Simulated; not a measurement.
# Band structure of MgSe

```yaml
crystal:
  lattice:
    - [0.00000, 2.99794, 2.99794]
    - [2.99794, 0.00000, 2.99794]
    - [2.99794, 2.99794, 0.00000]
  atoms:
    - { symbol: Mg, position: [0.00000, 0.00000, 0.00000] }
    - { symbol: Se, position: [0.25000, 0.25000, 0.25000] }
```

Atoms are numbered in the order listed.

The structure comes from a relaxation in the same program, started in the zincblende type, and has space group F-43m. Whether it is a known phase or the ground state wasn't checked.

Method: DFT, PBE, all-electron LAPW, scalar-relativistic.

Numerical set-up: a Γ-centred 10×10×10 k mesh, Fermi–Dirac smearing of 0.03 eV, basis error target 1 meV/atom, no spin polarisation.

Points in fractions of the reciprocal vectors of this cell: Γ (0, 0, 0), X (-0.5, -0.5, 0), U (-0.375, -0.375, 0.25), K (-0.375, 0, 0.375), L (0, 0, 0.5), W (-0.5, -0.25, 0.25). The path joins them by straight lines in the order Γ–X–U–K–Γ–L–W–X; legs that retrace an earlier one aren't tabulated. Energies are in eV from the top of the valence band.

**Question.** Metal or insulator at this level of theory?

**Answer.** An insulator or semiconductor: gap 2.54 eV, direct at Γ.

**Question.** Tabulate bands 15 to 19, counted from the lowest band of the run, along the path.

**Answer.** 
| k (1/Å) | point | band 15 | band 16 | band 17 | band 18 | band 19 |
| --- | --- | --- | --- | --- | --- | --- |
| 0.00 | Γ | 0.00 | 0.00 | 0.00 | 2.54 | 7.07 |
| 0.15 |  | -0.31 | -0.07 | -0.07 | 2.93 | 6.85 |
| 0.30 |  | -0.93 | -0.24 | -0.24 | 3.74 | 6.35 |
| 0.45 |  | -1.56 | -0.48 | -0.48 | 4.44 | 5.80 |
| 0.60 |  | -2.10 | -0.71 | -0.71 | 4.43 | 5.43 |
| 0.75 |  | -2.51 | -0.90 | -0.90 | 3.98 | 5.14 |
| 0.90 |  | -2.77 | -1.03 | -1.03 | 3.60 | 4.94 |
| 1.05 | X | -2.86 | -1.07 | -1.07 | 3.47 | 4.87 |
| 1.10 |  | -2.85 | -1.10 | -1.06 | 3.50 | 4.90 |
| 1.15 |  | -2.83 | -1.17 | -1.05 | 3.58 | 4.99 |
| 1.21 |  | -2.80 | -1.29 | -1.03 | 3.70 | 5.15 |
| 1.26 |  | -2.75 | -1.43 | -0.99 | 3.84 | 5.38 |
| 1.31 |  | -2.69 | -1.59 | -0.95 | 4.00 | 5.66 |
| 1.37 |  | -2.63 | -1.73 | -0.90 | 4.15 | 5.98 |
| 1.42 | U | -2.57 | -1.86 | -0.85 | 4.31 | 6.31 |
| 1.51 |  | -2.54 | -1.88 | -0.87 | 4.49 | 6.47 |
| 1.60 |  | -2.52 | -1.85 | -0.96 | 4.84 | 6.57 |
| 1.69 |  | -2.51 | -1.80 | -1.05 | 5.20 | 6.46 |
| 1.79 |  | -2.51 | -1.80 | -1.05 | 5.20 | 6.46 |
| 1.88 |  | -2.52 | -1.85 | -0.96 | 4.84 | 6.57 |
| 1.97 |  | -2.54 | -1.88 | -0.87 | 4.49 | 6.47 |
| 2.06 | K | -2.57 | -1.86 | -0.85 | 4.31 | 6.31 |
| 2.22 |  | -2.50 | -1.92 | -0.65 | 4.83 | 6.80 |
| 2.38 |  | -2.52 | -1.57 | -0.44 | 5.35 | 6.41 |
| 2.54 |  | -2.30 | -1.12 | -0.25 | 5.29 | 6.34 |
| 2.70 |  | -1.82 | -0.67 | -0.12 | 4.58 | 6.55 |
| 2.85 |  | -1.14 | -0.31 | -0.04 | 3.77 | 6.68 |
| 3.01 |  | -0.40 | -0.08 | -0.01 | 2.96 | 6.92 |
| 3.17 | Γ | 0.00 | 0.00 | 0.00 | 2.54 | 7.07 |
| 3.30 |  | -0.30 | -0.02 | -0.02 | 2.83 | 6.99 |
| 3.43 |  | -0.92 | -0.07 | -0.07 | 3.42 | 6.87 |
| 3.56 |  | -1.60 | -0.15 | -0.15 | 3.92 | 6.93 |
| 3.69 |  | -2.21 | -0.23 | -0.23 | 4.16 | 7.26 |
| 3.82 |  | -2.69 | -0.29 | -0.29 | 4.20 | 7.09 |
| 3.95 |  | -3.00 | -0.34 | -0.34 | 4.17 | 6.96 |
| 4.08 | L | -3.11 | -0.35 | -0.35 | 4.15 | 6.91 |
| 4.18 |  | -3.08 | -0.48 | -0.38 | 4.31 | 6.66 |
| 4.29 |  | -3.00 | -0.79 | -0.46 | 4.71 | 6.23 |
| 4.40 |  | -2.87 | -1.16 | -0.59 | 5.18 | 5.87 |
| 4.50 |  | -2.71 | -1.51 | -0.78 | 5.40 | 5.88 |
| 4.61 |  | -2.55 | -1.75 | -1.00 | 5.29 | 6.30 |
| 4.71 |  | -2.44 | -1.83 | -1.23 | 5.22 | 6.75 |
| 4.82 | W | -2.42 | -1.80 | -1.34 | 5.19 | 6.99 |
| 4.89 |  | -2.46 | -1.75 | -1.33 | 5.04 | 6.68 |
| 4.97 |  | -2.55 | -1.62 | -1.29 | 4.70 | 6.21 |
| 5.04 |  | -2.65 | -1.47 | -1.24 | 4.32 | 5.77 |
| 5.12 |  | -2.74 | -1.31 | -1.18 | 3.97 | 5.40 |
| 5.19 |  | -2.80 | -1.18 | -1.13 | 3.70 | 5.11 |
| 5.27 |  | -2.84 | -1.10 | -1.08 | 3.53 | 4.93 |
| 5.34 | X | -2.86 | -1.07 | -1.07 | 3.47 | 4.87 |

Kohn–Sham gaps of semilocal functionals usually fall short of measured ones.

Run time: the run behind this (2 atoms in its input) took 19 s on one thread of Arm Neoverse V2, with a peak memory of 0.28 GiB. Launch command: `dft run input.yaml --threads 1 --pin off --max-ram 2048MiB --backend cpu --events-out ev --progress --plain --runs-dir out`. The host was shared with other jobs. The program was a development build.
